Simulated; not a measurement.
Computed with an electronic-structure code, DFT PBE, scalar-relativistic, plane waves, PAW. Settings: cutoff 420 eV, Γ-centred meshes spaced at most about 0.3 Å⁻¹, and about 0.25 Å⁻¹ or finer for metals (2π included), Gaussian smearing. No spin polarisation in the final relaxations.

Temperature and zero-point effects are left out. All come from trial cells, and lower structures may exist.

Question: Which of these relaxed structures of BiSb2Se is the lowest in energy?
A.

```
CELL_PARAMETERS angstrom
4.28891 0.00000 0.00000
0.00000 4.28891 0.00000
0.00000 0.00000 6.16286
ATOMIC_POSITIONS crystal
Sb 0.50000 0.00000 0.50000
Sb 0.00000 0.50000 0.50000
Bi 0.00000 0.00000 0.00000
Se 0.50000 0.50000 0.00000
```

B.

```
CELL_PARAMETERS angstrom
5.39992 0.00000 0.00000
-2.69996 4.67647 0.00000
0.00000 0.00000 5.58483
ATOMIC_POSITIONS crystal
Sb 0.33333 0.66667 0.00000
Sb 0.66667 0.33333 0.00000
Bi 0.00000 0.00000 0.50000
Se 0.00000 0.00000 0.00000
```

C.

```
CELL_PARAMETERS angstrom
4.89070 0.00000 0.00000
-2.44535 4.23547 0.00000
0.00000 0.00000 16.15297
ATOMIC_POSITIONS crystal
Sb 0.33333 0.66667 0.40897
Sb 0.66667 0.33333 0.59103
Sb 0.33333 0.66667 0.09103
Sb 0.66667 0.33333 0.90897
Bi 0.00000 0.00000 0.00000
Bi 0.00000 0.00000 0.50000
Se 0.66667 0.33333 0.75000
Se 0.33333 0.66667 0.25000
```

D.

```
CELL_PARAMETERS angstrom
4.39524 0.00000 0.00000
0.00000 4.39524 0.00000
0.00000 0.00000 6.23965
ATOMIC_POSITIONS crystal
Sb 0.50000 0.50000 0.50000
Sb 0.00000 0.00000 0.00000
Bi 0.50000 0.50000 0.00000
Se 0.00000 0.00000 0.50000
```

Answer: D. It has space group P4/mmm (No. 123); the next, A, with space group P4/mmm (No. 123), lies 146 meV/atom higher. Counting Sb or Se atoms around Bi (for each partner element, those within 1.25 times its shortest distance or 1.15 times the sum of covalent radii, where it is the nearest in units of that sum or under 1.3), the lowest has Bi 6 and the next has Bi 4. The next holds Sb–Sb nets (shortest 3.03 Å); in the lowest the shortest Sb–Sb distance is 4.40 Å. Even the lowest lies +0.05 eV/atom against the elements.

No dispersion correction is applied, so the spacing and binding between layers, chains or molecules are poorly described (P4/mmm at 28.3 Å³/atom), and this can change margins and order among such cells. Spin–orbit coupling, which can matter for Bi and Sb, is left out. In P4/mmm at 30.1 Å³/atom, P4/mmm at 28.3 Å³/atom, P6/mmm an odd number of electrons in the primitive cell allows no gap without spin; a larger cell or a magnetic state could open one. A magnetic state wasn't ruled out in cells without spin, among them P4/mmm at 30.1 Å³/atom, P4/mmm at 28.3 Å³/atom, P6/mmm. Cells relaxed within their symmetry can be saddle points. Some structure types and database cells were kept out of the candidates from the start, so a known form may be missing.

Cost: 4 of the runs behind this (PBE cell relaxation; inputs of 4 to 8 atoms) needed 3.6 to 18 min of wall time each, on one thread of Intel Xeon at 2.5 GHz (Skylake/Cascade Lake). Launch command: `dft run input.yaml --threads 1 --pin off --max-ram 2560MiB --backend cpu --events-out ev --progress --plain --runs-dir out`. The hosts were shared, so the times are rough. The program was a development build.
